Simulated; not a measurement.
Computed with DFT PBE, scalar-relativistic, plane waves, PAW. All cells share a 420 eV cutoff and Γ-centred k meshes spaced at most about 0.3 Å⁻¹ (about 0.25 or finer for metals, 2π included). Spin is collinear.

All energies are static (0 K, no zero-point motion).

Two forms of Al₂CrN₃ were relaxed alike.

A. (parallel moments up to 1.7 μB)

```
Al Cr N
1.0
     3.10856    0.00000    0.00000
    -1.55428    2.69209    0.00000
     0.00000    0.00000    7.71253
Al Cr N
2 1 3
Direct
  0.33333 0.66667 0.99534
  0.66667 0.33333 0.66638
  0.00000 0.00000 0.33538
  0.66667 0.33333 0.91603
  0.00000 0.00000 0.59072
  0.33333 0.66667 0.24615
```

B. (parallel moments up to 2.4 μB)

```
Al Cr N
1.0
     2.90956    0.00000    0.00000
    -1.45478    2.51975    0.00000
     0.00000    0.00000    7.12884
Al Cr N
2 1 3
Direct
  0.33333 0.66667 0.16511
  0.66667 0.33333 0.83489
  0.00000 0.00000 0.50000
  0.66667 0.33333 0.32608
  0.33333 0.66667 0.67392
  0.00000 0.00000 0.00000
```

Question: Which form is favoured at zero pressure, and by what margin per atom?

Answer: A is lower, by 53 meV/atom. A has Al and Cr ordered on zinc blende sites, space group P3m1 (No. 156), 10.8 Å³/atom and no gap on its mesh; B has Al and Cr ordered on rock salt sites, space group P-3m1 (No. 164), 8.7 Å³/atom and no gap. Counting N atoms around Al and Cr (those within 1.25 times the shortest such distance or 1.15 times the sum of covalent radii), A has Al 4, Cr 4 and B has Al 6, Cr 6. The lower one is the more open, so pressure narrows the difference. Both come from invented guesses.

Another magnetic order may lie lower. Cells relaxed within their symmetry can be saddle points.
